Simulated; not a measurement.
# YN: a single-point run

Aim: a sound single-point run of YN. The structure is shown as the input types it. The cell is built on a prototype (CsCl type) and needn't be the phase found in nature.

Method: density functional or hybrid calculation with the settings of its input, plane waves (as first typed).

8 further runs of the same task are left out: 2 for a known fault of the program, 6 that didn't finish.

## (1) The system as given

Symmetry: Pm-3m, No. 221, cubic system. The conventional cell has a = 2.981 Å, b = 2.981 Å, c = 2.981 Å, α = 90.00°, β = 90.00°, γ = 90.00°. Y (site symmetry m-3m) is surrounded by 8 N at 2.58 Å. N (site symmetry m-3m) has 8 Y at 2.58 Å as nearest neighbours.

Structure file:

```cif
data_structure
_symmetry_space_group_name_H-M 'P 1'
_symmetry_Int_Tables_number 1
_cell_length_a 2.9814
_cell_length_b 2.9814
_cell_length_c 2.9814
_cell_angle_alpha 90.000
_cell_angle_beta 90.000
_cell_angle_gamma 90.000
_cell_volume 26.50
loop_
_atom_site_label
_atom_site_type_symbol
_atom_site_fract_x
_atom_site_fract_y
_atom_site_fract_z
_atom_site_occupancy
Y1 Y 0.00000 0.00000 0.00000 1
N1 N 0.50000 0.50000 0.50000 1
```

## (2) Running it

Contents of input.yaml:

```yaml
crystal:
  lattice:
    - [2.9814450371, 0.0, 0.0]
    - [0.0, 2.9814450371, 0.0]
    - [0.0, 0.0, 2.9814450371]
  atoms:
    - { symbol: "Y", position: [0.0, 0.0, 0.0] }
    - { symbol: "N", position: [0.5, 0.5, 0.5] }
kpoints:
  mp_grid: { grid: [4, 4, 4] }
hamiltonian:
  xc: hse06
scf:
  occupations: { method: fermi_dirac, width: 0.02 }
  n_extra_bands: 4
  max_iter: 83
output:
  forces: true
  stress: true
  eigenvalues: true
basis:
  ecutrho_ratio: 1
```

On the command line:

```console
$ dft run input.yaml --threads 4 --pin off --max-ram 3686MiB --backend cpu --events-out ev --progress --plain --runs-dir out
```

**Question.** How will this run end, and is anything wrong with its input?

This run ends as converged, with warnings (cutoff below recommended, filled band counts differ across k points, stress exchange threshold loose). Its log warns: «basis.ecutrho_ratio = 1 (ecutrho = 420 eV) is below the records' recommended 1680 eV»

In the input, basis.ecutrho_ratio is 1. The grid or cutoff for the density and potential is too coarse for the wavefunction basis: a density holds Fourier components up to twice the waves' wavevector.

The test: delete basis.ecutrho_ratio (the default then holds).

Cost: of two timed runs behind this (inputs of 2 atoms), the shorter needed 15 s of wall time and the longer 25 s, on 4 threads (processor not recorded). For example: HSE06 single point, 25 s. The program was a development build.
